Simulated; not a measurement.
Computed with an electronic-structure code, DFT PBE, scalar-relativistic, plane waves, PAW. Settings: cutoff 420 eV, Γ-centred meshes spaced at most about 0.3 Å⁻¹, and about 0.25 Å⁻¹ or finer for metals (2π included), Gaussian smearing. No spin polarisation.

Temperature and zero-point effects are left out.

Two forms of Si₃Sn were relaxed alike.

A.

Space group P4/nmm:1 (No. 129). a = 5.024 Å, b = 5.024 Å, c = 6.569 Å, α = 90.00°, β = 90.00°, γ = 90.00°
| atom | site | symmetry | x | y | z |
| --- | --- | --- | --- | --- | --- |
| Si | 4f | 2mm. | 0.0000 | 0.0000 | 0.8212 |
| Si | 2c | 4mm | 0.5000 | 0.0000 | 0.7446 |
| Sn | 2c | 4mm | 0.0000 | 0.5000 | 0.6605 |

B.

Space group P-6m2 (No. 187). a = 3.569 Å, b = 3.569 Å, c = 7.139 Å, α = 90.00°, β = 90.00°, γ = 120.00°
```json
{"atom": "Si", "site": "2h", "symmetry": "3m.", "x": "0.3333", "y": "0.6667", "z": "0.6954"}
{"atom": "Si", "site": "1f", "symmetry": "-6m2", "x": "0.6667", "y": "0.3333", "z": "0.5000"}
{"atom": "Sn", "site": "1e", "symmetry": "-6m2", "x": "0.6667", "y": "0.3333", "z": "0.0000"}
```

Question: Which is lower in energy, and by how much?

Answer: A is lower, by 18 meV/atom. A has space group P4/nmm (No. 129), 20.7 Å³/atom and no gap on its mesh; B has space group P-6m2 (No. 187), 19.7 Å³/atom and no gap. Counting Si atoms around Sn (those within 1.25 times the shortest such distance or 1.15 times the sum of covalent radii; a plus sign parts nearer from farther groups; the shortest distance is added where it is long for a bond), A has Sn 5 and B has Sn 6+2 from 3.0 Å. The lower one is the more open, so pressure narrows the difference. Even the lower one lies +0.35 eV/atom against the reference forms of the elements (uncorrected), so neither is stable at this level. In A, around Si on a site of symmetry 2mm lie 1 Si at 2.35 Å, 2 Si at 2.56 Å and 2 Sn at 2.72 Å; Si on a site of symmetry 4mm has 4 Si at 2.56 Å and 1 Sn at 2.66 Å; around Sn lie 5 Si at 2.66–2.72 Å. In B, Si on a site of symmetry 3m is surrounded by 3 Si at 2.49 Å, 1 Si at 2.79 Å and 3 Sn at 3.00 Å; Si on a site of symmetry -6m2 is surrounded by 6 Si at 2.49 Å, 6 Si at 3.57 Å and 2 Sn at 3.57 Å; Sn is surrounded by 6 Si at 3.00 Å, 6 Sn at 3.57 Å and 2 Si at 3.57 Å. Origin: A, invented, then shaken at random and relaxed again; B, invented.

For metals, differences of a few meV/atom aren't resolved. Cells relaxed within their symmetry can be saddle points.
